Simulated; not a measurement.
Level of theory: DFT PBE, scalar-relativistic, plane waves, PAW. Cutoff 420 eV, Γ-centred meshes of about 0.25 Å⁻¹ or finer for metals and 0.3 Å⁻¹ for insulators (2π included), Gaussian smearing. No spin polarisation.

These are static total energies at zero pressure.

Compare these two cells of Y₄F₃, each relaxed at this level.

1.

```xyz
7
Lattice="5.4370 0.0000 0.0000 0.0000 5.4370 0.0000 0.0000 0.0000 5.4370" Properties=species:S:1:pos:R:3 pbc="T T T"
Y     4.0917    1.3452    1.3452
Y     1.3452    4.0917    1.3452
Y     1.3452    1.3452    4.0917
Y     4.0917    4.0917    4.0917
F     0.0000    0.0000    2.7185
F     2.7185    0.0000    0.0000
F     0.0000    2.7185    0.0000
```

2.

```xyz
7
Lattice="4.1845 -4.3822 0.0000 4.1845 4.3822 0.0000 0.0000 0.0000 4.0521" Properties=species:S:1:pos:R:3 pbc="T T T"
Y     2.4187    0.0000    2.0261
Y     5.9504    0.0000    2.0261
Y     4.1845    2.4711    0.0000
Y     4.1845   -2.4711    0.0000
F     7.0349    0.0000    0.0000
F     1.3341    0.0000    0.0000
F     4.1845    0.0000    0.0000
```

Task: Which is lower in energy, and by how much?

Result: Cell 1 is lower, by 9 meV/atom. Cell 1 has space group P-43m (No. 215), 23.0 Å³/atom and no gap on its mesh; cell 2 has space group Cmmm (No. 65), 21.2 Å³/atom and no gap. Counting F atoms around Y (those within 1.25 times the shortest such distance or 1.15 times the sum of covalent radii; a plus sign parts nearer from farther groups; a slash parts the counts of unlike sites), cell 1 has Y 3 and cell 2 has Y 3/2+2. The lower one is the more open, so pressure narrows the difference. In cell 1, around Y lie 3 F at 2.35 Å; around F lie 4 Y at 2.35 Å. In cell 2, around Y on a site of symmetry 2mm lie 2 F at 2.30 Å and 2 F at 2.69 Å; around Y on a site of symmetry m2m lie 2 F at 2.33 Å and 1 F at 2.47 Å; around F on a site of symmetry 2mm lie 4 Y at 2.30–2.33 Å, 1 F at 2.67 Å and 1 F at 2.85 Å; 1 more site not described. Both come from trial cells of a structure search, whose lowest cell (P-42m, 22.3 Å³/atom) lies 125 meV/atom below the lower of the two.

The k mesh leaves some 4 meV/atom of noise in the energy of each metallic cell. In P-43m, Cmmm an odd number of electrons in the primitive cell allows no gap without spin; a larger cell or a magnetic state could open one. Trial moments fell under 0.15 μB along the way in P-43m and Cmmm; another start might hold them. Cells relaxed within their symmetry can be saddle points. Some types were kept out of the candidates beforehand, so the set may lack a known form.

Wall time of the runs with 7 atoms in the input, where recorded: PBE single point (4 runs), 29 to 41 s each; PBE cell relaxation (3 runs), 66 s to 2.6 min each. They ran on one thread of Intel Xeon at 2.7 GHz. Launch command: `dft run input.yaml --threads 1 --pin off --max-ram 2560MiB --backend cpu --events-out ev --progress --plain --runs-dir out`. Each time covers all that its run computed. The hosts were shared with other jobs. The program was a development build.
